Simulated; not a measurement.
## How far is this Zn2SeS from the hull?

These are results of an electronic-structure code, DFT PBE, scalar-relativistic, plane waves, PAW, not measurements. All cells share a 420 eV cutoff and Γ-centred k meshes spaced at most about 0.3 Å⁻¹ (2π included). No spin polarisation.

The zero of energy is the elements' standard structures at the same level; no fitted shifts are applied.

Temperature and zero-point effects are left out. No dispersion correction is applied, so the spacing and binding between layers, chains or molecules are poorly described (Zn2SeS P3m1). The reference forms of S and Se are held partly by dispersion forces, which this level lacks.

The competitors are the elements and 5 reference phases of this chemical system (from databases or known types: Zn2SeS, ZnS, ZnS2, ZnSe, ZnSe2), relaxed at the same level; other known phases may be missing.

The candidate was reached from: random cell.

```yaml
crystal:
  lattice:
    - [3.96954, 0.00000, 0.00000]
    - [-1.98477, 3.43772, 0.00000]
    - [0.00000, 0.00000, 10.52877]
  atoms:
    - { symbol: Zn, position: [0.33333, 0.66667, 0.00920] }
    - { symbol: Zn, position: [0.33333, 0.66667, 0.49304] }
    - { symbol: Se, position: [0.00000, 0.00000, 0.53679] }
    - { symbol: S, position: [0.00000, 0.00000, 0.01517] }
```

**Question.** Is it stable, and against what?

**Answer.** Not stable. Its formation energy is -0.517 eV/atom. The lowest competing mixture at this composition is this:

| phase | space group | source | share of atoms | ΔE_f (eV/atom) |
| --- | --- | --- | --- | --- |
| ZnS | F-43m (No. 216) | COD | 0.5000 | -0.822 |
| ZnSe | F-43m (No. 216) | Materials Project | 0.5000 | -0.713 |

The mixture lies at -0.767 eV/atom, and the candidate lies 0.25 eV/atom above it. The candidate matches no cell in the subsets of the Crystallography Open Database and the Materials Project at hand. A phase this far over the hull is unlikely to be made.
